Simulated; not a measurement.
# Relaxing YTe (CsCl-type structure)

The computed numbers are results of r²SCAN, scalar-relativistic (no spin polarisation) in a plane-wave PAW code at 500 eV, Γ-centred 10×10×10 mesh, 0.05 eV Gaussian smearing; PAW files: the program's generated set soft_2.

The start was a prototype's sites filled with these elements. The Crystallography Open Database lists the compound in space group Fm-3m (rock salt), so this is a trial structure.

The first cell:

```
Y Te
1.0
     3.65482    0.00000    0.00000
     0.00000    3.65482    0.00000
     0.00000    0.00000    3.65482
Y Te
1 1
Direct
  0.00000 0.00000 0.00000
  0.50000 0.50000 0.50000
```

The first steps of the search for zero pressure:

| run | level | k-mesh | kind | V (Å³/atom) | P (GPa) | gap on the mesh (eV) |
| --- | --- | --- | --- | --- | --- | --- |
| 1 | PBE, 420 eV | 6×6×6 | fixed cell | 24.41 | 8.5 | metal |
| 2 | PBE, 420 eV | 6×6×6 | fixed cell | 25.79 | 3.7 | metal |

(1) At which volume does r²SCAN reach zero pressure?

Answer:

(1) 27.13 Å³/atom, about 11.2 % over the start.

The steps that followed:

| run | level | k-mesh | kind | V (Å³/atom) | P (GPa) | E − E(final) (meV/atom) | gap on the mesh (eV) |
| --- | --- | --- | --- | --- | --- | --- | --- |
| 3 | PBE, 420 eV | 6×6×6 | fixed cell | 27.24 | -0.2 | – | metal |
| 4 | r²SCAN | 10×10×10 | fixed cell | 27.24 | -0.3 | 0.1 | metal |
| 5 | r²SCAN | 10×10×10 | fixed cell | 27.13 | 0.0 | 0.0 | metal |

Cell and atoms are those of this level's equilibrium.

The final structure (symmetry read at 0.01 Å). The structure is cubic, space group Pm-3m (No. 221). The conventional cell has a = 3.786 Å, b = 3.786 Å, c = 3.786 Å, α = 90.00°, β = 90.00°, γ = 90.00°. Y (site symmetry m-3m) has 8 Te at 3.28 Å as nearest neighbours. Te (site symmetry m-3m) has 8 Y at 3.28 Å as nearest neighbours. (Shells end 15 % past the nearest neighbour.)

At the final geometry the gap, band path included, is zero (metallic). The equation of state gives B0 = 68 GPa and B0′ = 4.1. Against the elements' standard states, run alike and uncorrected, the formation energy is -1.34 eV/atom. 

**Why it comes out so.**

The calculation's cell holds 27 valence electrons, an odd number. Without magnetic order each band takes two, so one stays part-filled and the crystal must be a metal. (Only strong correlation, outside this picture, could make a Mott insulator of it.) A formal count (Y³⁺, Te²⁻) leaves 1 electron a formula unit beyond the anions' closed shells. It goes into the bands above the anion p states, which fits the metal found.

For elements this heavy, spin–orbit coupling would shift levels and gaps; it isn't included here. Spin polarisation wasn't tried.

Wall times with 2 atoms in the input, where recorded: PBE single point (3 runs), 0.65 to 0.66 s each; r2SCAN single point (8 runs), 3.5 to 16 s each. They ran on 2 threads of Arm Neoverse V2. Launch command: `dft run input.yaml --threads 2 --pin off --max-ram 2662MiB --backend cpu --events-out ev --progress --plain --runs-dir out`. Each time covers all that its run computed. The hosts were shared with other jobs. The program was a development build.
